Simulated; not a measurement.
# CdS (CsCl type): the cost of one run

Method: DFT PBE, with the methods named in each step.

## Step 1: The starting structure

The structure is cubic, space group Pm-3m (No. 221). The conventional cell has a = 3.410 Å, b = 3.410 Å, c = 3.410 Å, α = 90.00°, β = 90.00°, γ = 90.00°. Cd (site symmetry m-3m) is surrounded by 8 S at 2.95 Å. S (site symmetry m-3m) is surrounded by 8 Cd at 2.95 Å.

Structure file:

```cif
data_structure
_symmetry_space_group_name_H-M 'Pm-3m'
_symmetry_Int_Tables_number 221
_cell_length_a 3.4102
_cell_length_b 3.4102
_cell_length_c 3.4102
_cell_angle_alpha 90.000
_cell_angle_beta 90.000
_cell_angle_gamma 90.000
_cell_volume 39.66
loop_
_atom_site_label
_atom_site_type_symbol
_atom_site_symmetry_multiplicity
_atom_site_Wyckoff_symbol
_atom_site_fract_x
_atom_site_fract_y
_atom_site_fract_z
_atom_site_occupancy
Cd1 Cd 1 a 0.00000 0.00000 0.00000 1
S1 S 1 b 0.50000 0.50000 0.50000 1
```

The file gives the conventional cell by its symmetry; the runs use the cell typed in the input.

Whether this phase is the stable one at these pressures isn't tested.

Atoms are numbered in the order of the input: Cd1, S2.

## Step 2: The reference volume, LAPW

File input.yaml:

```yaml
crystal:
  lattice:
    - [3.4101975912, 0.0, 0.0]
    - [0.0, 3.4101975912, 0.0]
    - [0.0, 0.0, 3.4101975912]
  atoms:
    - { symbol: Cd, position: [0.0, 0.0, 0.0] }
    - { symbol: S, position: [0.5, 0.5, 0.5] }
kpoints:
  mp_grid: { grid: [14, 14, 14] }
  band_path:
    path:
      - [0.0, 0.0, 0.0]
      - [0.0, 0.5, 0.0]
      - [0.5, 0.5, 0.0]
      - [0.0, 0.0, 0.0]
      - [0.5, 0.5, 0.5]
      - [0.0, 0.5, 0.0]
      - [0.5, 0.5, 0.5]
      - [0.5, 0.5, 0.0]
    npoints: 14
scf:
  occupations: { method: fermi_dirac, width: 0.05 }
hamiltonian:
  xc: pbe
  pseudopotentials: { kind: all_electron, lapw: { basis_error: 0.001 } }
output:
  forces: true
  stress: true
  eigenvalues: true
  populations: true
  dos: { projected: true, de: 0.2, e_range: [-14, 8] }
```

Started as:

```bash
dft run input.yaml --threads 1 --pin off --max-ram 2048MiB --backend cpu --events-out ev --progress --plain --runs-dir out
```

**Question.** How long does this run take on 1 thread of Arm Neoverse V1, shared host, and how much memory does it need?

About 24 s, with a peak of 0.39 GiB.
